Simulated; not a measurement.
# Hf3O: one candidate structure

Aim: relax Hf3O from this start, anti-ReO3 type (Pm-3m, No. 221), and see where it ends.

Computed with an electronic-structure code (DFT PBE, scalar-relativistic, plane waves, PAW, unless a step's input says otherwise).

**1. Starting point**

The structure is cubic, space group Pm-3m (No. 221). Conventional cell: a = 4.374 Å, b = 4.374 Å, c = 4.374 Å, α = 90.00°, β = 90.00°, γ = 90.00°. Hf (site symmetry 4/mmm) has 2 O at 2.19 Å as nearest neighbours. Around O (site symmetry m-3m) lie 6 Hf at 2.19 Å.

Coordinates:

```cif
data_structure
_symmetry_space_group_name_H-M 'Pm-3m'
_symmetry_Int_Tables_number 221
_cell_length_a 4.3738
_cell_length_b 4.3738
_cell_length_c 4.3738
_cell_angle_alpha 90.000
_cell_angle_beta 90.000
_cell_angle_gamma 90.000
_cell_volume 83.67
loop_
_atom_site_label
_atom_site_type_symbol
_atom_site_symmetry_multiplicity
_atom_site_Wyckoff_symbol
_atom_site_fract_x
_atom_site_fract_y
_atom_site_fract_z
_atom_site_occupancy
Hf1 Hf 3 d 0.50000 0.00000 0.00000 1
O1 O 1 a 0.00000 0.00000 0.00000 1
```

**2. A first look at the start**

File input.yaml:

```yaml
crystal:
  lattice:
    - [4.3738497307, 0.0, 0.0]
    - [0.0, 4.3738497307, 0.0]
    - [0.0, 0.0, 4.3738497307]
  atoms:
    - { symbol: Hf, position: [0.5, 0.0, 0.0] }
    - { symbol: Hf, position: [0.0, 0.5, 0.0] }
    - { symbol: Hf, position: [0.0, 0.0, 0.5] }
    - { symbol: O, position: [0.0, 0.0, 0.0] }
basis:
  ecutwfc: 420
kpoints:
  mp_grid: { grid: [4, 4, 4] }
hamiltonian:
  xc: pbe
scf:
  occupations: { method: gaussian, width: 0.1 }
  lower_state_search: "off"
output:
  forces: true
  stress: true
  eigenvalues: true
```

Command:

```bash
dft run input.yaml --threads 1 --pin off --max-ram 2560MiB --backend cpu --events-out ev --progress --plain --runs-dir out
```

The log of the run (excerpt; [...] marks lines left out):

```text
Warning: RAYON_NUM_THREADS=1 ignored (pool sized by the plan → 1); use --threads N
[...]
Pseudopotentials: kind: paw
Pseudopotential: Hf, paw, valence charge 26, recommended cutoff 420 eV (normal), Hf.paw
Pseudopotential: O, paw, valence charge 6, recommended cutoff 420 eV (normal), O.paw
Functional definition: PBE
[...]
Crystal: 4 atoms, lattice volume = 83.674 Å³
Basis set: ecut = 420 eV, 1647 PW (Γ), exchange–correlation on 60×60×60 points (8 copies of the dense FFT grid, shifted against one another)
Bands: 51, of which v1, the nominal top of the filled ones, is band 42 counted from 1 (41 counted from 0)
Symmetry: 48 space group operations
Space group: Pm-3m (ITA 221), of the structure as read, at distance tolerance 4.4e-5 Å
k-points: 10 of 64
[...]
SCF iter   1: F=—  HF=-47730.883469 eV  |F-HF|=—  |Δ(HF+E_count)|=         —  Δρ=1.05e-2  dr2=1.02e-1  ethr=1.77e-3  ⟨swp⟩=4.3  Hψ=1529  notcnv=0  defer=5
[...]
SCF iter   7: F=-47730.863948 eV  HF=-47730.863948 eV  |F-HF|=1.75e-9  |Δ(HF+E_count)|=   4.89e-7  Δρ=4.40e-6  dr2=6.79e-9  ethr=1.19e-10  ⟨swp⟩=9.1  Hψ=2405  notcnv=0
[...]
SCF converged after 7 iterations
Free energy (F): -47730.863948 eV
[...]
E sigma→0 (E₀):  -47730.856719 eV
Entropy (-TS):   -0.014457 eV (-3.614 meV/atom)
Fermi energy:    16.323395 eV
[...]
--- Forces (eV/Å), atoms counted from 1 ---
  atom   1  Hf    -0.00000000     0.00000000     0.00000000
  atom   2  Hf     0.00000000    -0.00000000    -0.00000000
  atom   3  Hf     0.00000000     0.00000000     0.00000000
  atom   4  O      0.00000000    -0.00000000    -0.00000000
[...]
--- Stress (GPa, compression-positive) ---
        0.586687      -0.000000       0.000000
        0.000000       0.586687       0.000000
        0.000000       0.000000       0.586687
  P = ⅓ Tr σ = 0.5867 GPa (5.867 kbar)
--- Band table (eV; the first three rows and the last of 10) ---
[...]
```

Run time: 2.1 s. Hardware: 1 thread of Intel Xeon Platinum 8488C (Sapphire Rapids), shared host; peak memory 0.38 GiB.

From the probe: pressure 0.6 GPa, largest force 0.00 eV/Å, gap on this mesh none (metal). The gap decides the next run's mesh: 10×10×10 points.

**3. Relaxing cell and atoms**

input.yaml, as its differences from that of step 2:

```diff
@@ -13,3 +13,3 @@
 kpoints:
-  mp_grid: { grid: [4, 4, 4] }
+  mp_grid: { grid: [10, 10, 10] }
 hamiltonian:
@@ -18,3 +18,2 @@
   occupations: { method: gaussian, width: 0.1 }
-  lower_state_search: "off"
 output:
@@ -23 +22,6 @@
   eigenvalues: true
+relax:
+  adjacent_minimum: "off"
+  f_tol: 0.01
+  max_steps: 80
+  cell: { stress_tol: 0.05 }
```

Command:

```bash
dft run input.yaml --threads 1 --pin off --max-ram 2560MiB --backend cpu --events-out ev --progress --plain --runs-dir out
```

The log of the run (excerpt; [...] marks lines left out):

```text
Warning: RAYON_NUM_THREADS=1 ignored (pool sized by the plan → 1); use --threads N
[...]
Pseudopotentials: kind: paw
Pseudopotential: Hf, paw, valence charge 26, recommended cutoff 420 eV (normal), Hf.paw
Pseudopotential: O, paw, valence charge 6, recommended cutoff 420 eV (normal), O.paw
Functional definition: PBE
[...]
Crystal: 4 atoms, lattice volume = 83.674 Å³
Basis set: ecut = 420 eV, 1647 PW (Γ), exchange–correlation on 60×60×60 points (8 copies of the dense FFT grid, shifted against one another)
Bands: 51, of which v1, the nominal top of the filled ones, is band 42 counted from 1 (41 counted from 0)
Symmetry: 48 space group operations
Space group: Pm-3m (ITA 221), of the structure as read, at distance tolerance 4.4e-5 Å
k-points: 56 of 1000
[...]
SCF iter   1: F=—  HF=-47730.819995 eV  |F-HF|=—  |Δ(HF+E_count)|=         —  Δρ=9.05e-3  dr2=1.18e-1  ethr=1.77e-3  ⟨swp⟩=4.2  Hψ=8673  notcnv=0  defer=17
[...]
        0.007566       0.000000      -0.000000
        0.000000       0.007566      -0.000000
       -0.000000      -0.000000       0.007566
  P = ⅓ Tr σ = 0.0076 GPa (0.076 kbar)
--- Band table (eV; the first three rows and the last of 56) ---
[...]
--- Relaxed structure (3 steps of the walk, 3 accepted, 1 SCFs on fresh bases) ---
  F+E_penalty+E_count = -47730.79096288 eV   max|allowed force component| = 3.957e-29 eV/Å   (the final SCF, on the basis selected at the relaxed cell)
  cell:  # Å, volume = 84.2005 Å³
    - [4.383000441733746, -1.601180038400065e-34, -2.5679065925163143e-34]
    - [-1.601180038400065e-34, 4.383000441733746, 0.0]
    - [-2.5679065925163143e-34, 0.0, 4.383000441733746]
  atoms:
    - { symbol: Hf, position: [0.49999999999999994, -1.0750203351522727e-38, 6.808462122529317e-38] }
    - { symbol: Hf, position: [-1.8633685808782554e-37, 0.49999999999999994, 6.808462122362216e-38] }
    - { symbol: Hf, position: [-1.8633685809491371e-37, -1.0750203349229239e-38, 0.49999999999999994] }
    - { symbol: O, position: [3.296729027832215e-37, 2.5083807818309805e-38, -3.2250610052328643e-38] }
```

It took 49 s on 1 thread of Intel Xeon Platinum 8488C (Sapphire Rapids), shared host; peak memory 0.51 GiB.

Relaxation path:

```
step  E - E(step 1) (eV/cell)  largest force component (eV/Å)  pressure (GPa)  volume (Å³)
   1                   0.0000                          0.0000            0.71        83.67
   2                   0.0002                          0.0000           -0.38        84.48
   3                  -0.0005                          0.0000            0.00        84.20
   4                  -0.0012                          0.0000            0.01        84.20
```

Step 1 is the start. Step 4 repeats the geometry before it on a plane-wave basis chosen anew for that cell, so its energy need not be comparable with the rows above.

|  | before | after | change |
| --- | --- | --- | --- |
| a (Å) | 4.374 | 4.383 | +0.2 % |
| b (Å) | 4.374 | 4.383 | +0.2 % |
| c (Å) | 4.374 | 4.383 | +0.2 % |
| volume (Å³/atom) | 20.92 | 21.05 | +0.6 % |
| shortest distance (Å) | 2.187 | 2.192 | +0.2 % |
| space group (0.01 Å) | Pm-3m | Pm-3m | same |

Forces and stress were held to the start's 48 operations: a distortion of lower symmetry was not tested.

**4. A run with other settings**

File input.yaml:

```yaml
crystal:
  lattice:
    - [4.3830004417, 0.0, 0.0]
    - [0.0, 4.3830004417, 0.0]
    - [0.0, 0.0, 4.3830004417]
  atoms:
    - { symbol: Hf, position: [0.5, 0.0, 0.0] }
    - { symbol: Hf, position: [0.0, 0.5, 0.0] }
    - { symbol: Hf, position: [0.0, 0.0, 0.5] }
    - { symbol: O, position: [0.0, 0.0, 0.0] }
basis:
  ecutwfc: 420
kpoints:
  mp_grid: { grid: [10, 10, 10] }
hamiltonian:
  xc: pbe
scf:
  occupations: { method: gaussian, width: 5.0 }
  max_iter: 80
output:
  forces: true
  eigenvalues: true
  stress: true
```

Command:

```bash
dft run input.yaml --threads 1 --pin off --max-ram 2560MiB --backend cpu --events-out ev --progress --plain --runs-dir out
```

The log of the run (excerpt; [...] marks lines left out):

```text
Warning: RAYON_NUM_THREADS=1 ignored (pool sized by the plan → 1); use --threads N
band count auto-derived: 84 (N_el = 84.0; filled up to band 42; 51 by the electrons, moments and atoms)
[...]
Pseudopotentials: kind: paw
Pseudopotential: Hf, paw, valence charge 26, recommended cutoff 420 eV (normal), Hf.paw
Pseudopotential: O, paw, valence charge 6, recommended cutoff 420 eV (normal), O.paw
Functional definition: PBE
[...]
Crystal: 4 atoms, lattice volume = 84.200 Å³
Basis set: ecut = 420 eV, 1647 PW (Γ), exchange–correlation on 60×60×60 points (8 copies of the dense FFT grid, shifted against one another)
Bands: 84, of which v1, the nominal top of the filled ones, is band 42 counted from 1 (41 counted from 0)
Symmetry: 48 space group operations
Space group: Pm-3m (ITA 221), of the structure as read, at distance tolerance 4.4e-5 Å
k-points: 56 of 1000
[...]
SCF iter   1: F=—  HF=-47750.441377 eV  |F-HF|=—  |Δ(HF+E_count)|=         —  Δρ=2.22e-2  dr2=5.93e-1  ethr=1.77e-3  ⟨swp⟩=8.0  Hψ=20215  notcnv=0
[...]
SCF iter   7: F=-47750.241378 eV  HF=-47750.241378 eV  |F-HF|=4.45e-8  |Δ(HF+E_count)|=   2.84e-7  Δρ=9.85e-6  dr2=3.72e-8  ethr=1.19e-10  ⟨swp⟩=9.2  Hψ=23547  notcnv=0
[...]
SCF converged after 7 iterations
Free energy (F): -47750.241378 eV
[...]
E sigma→0 (E₀):  -47733.280345 eV
Entropy (-TS):   -33.922066 eV (-8480.516 meV/atom)
Fermi energy:    15.943933 eV
[...]
--- Forces (eV/Å), atoms counted from 1 ---
  atom   1  Hf     0.00000000    -0.00000000     0.00000000
  atom   2  Hf     0.00000000    -0.00000000     0.00000000
  atom   3  Hf     0.00000000    -0.00000000    -0.00000000
  atom   4  O      0.00000000    -0.00000000     0.00000000
[...]
--- Stress (GPa, compression-positive) ---
       26.991793       0.000000       0.000000
        0.000000      26.991793      -0.000000
        0.000000       0.000000      26.991793
  P = ⅓ Tr σ = 26.9918 GPa (269.918 kbar)
--- Band table (eV; the first three rows and the last of 56) ---
[...]
```

Run time: 16 s. Hardware: 1 thread of Intel Xeon Platinum 8488C (Sapphire Rapids), shared host; peak memory 0.58 GiB.

**5. A look at that input**

This run ends as converged. It gives a pressure of 27 GPa, far from the sound run.

In the input, scf.occupations.width is 5.0. A smearing of this width stands for electrons at many thousands of kelvin; it empties bonding states and fills antibonding ones.

To undo it: set scf.occupations.width to 0.1.

```csv
run,ending,energy change,pressure (GPa),gap (eV),force (eV/Å),cycles,time
step 3,converged,0,0.0,0.00,0.00,-,49 s
altered,converged,-625.3 meV/atom (σ→0),27.0,0.00,0.00,7,16 s
```

Changing the smearing moves the energy by -625.3 meV/atom (σ→0 values), and the pressure goes from 0.0 to 27.0 GPa.

**6. Results**

Formation energies count from the elements, computed with the same settings in runs not shown here.

| quantity | value |
| --- | --- |
| cell | a = 4.383 Å, b = 4.383 Å, c = 4.383 Å, α = 90.00°, β = 90.00°, γ = 90.00° |
| space group | Pm-3m (No. 221) |
| volume | 21.05 Å³/atom |
| gap on the mesh | none (metal) |
| formation energy from the elements | -0.432 eV/atom |

**Reading.** The space group stayed Pm-3m, and from the first guess the volume went from 20.92 to 21.05 Å³/atom. With -0.43 eV/atom it lies under the elements, which doesn't yet make it stable against other compounds of them. Spin-orbit coupling is left out for Hf.
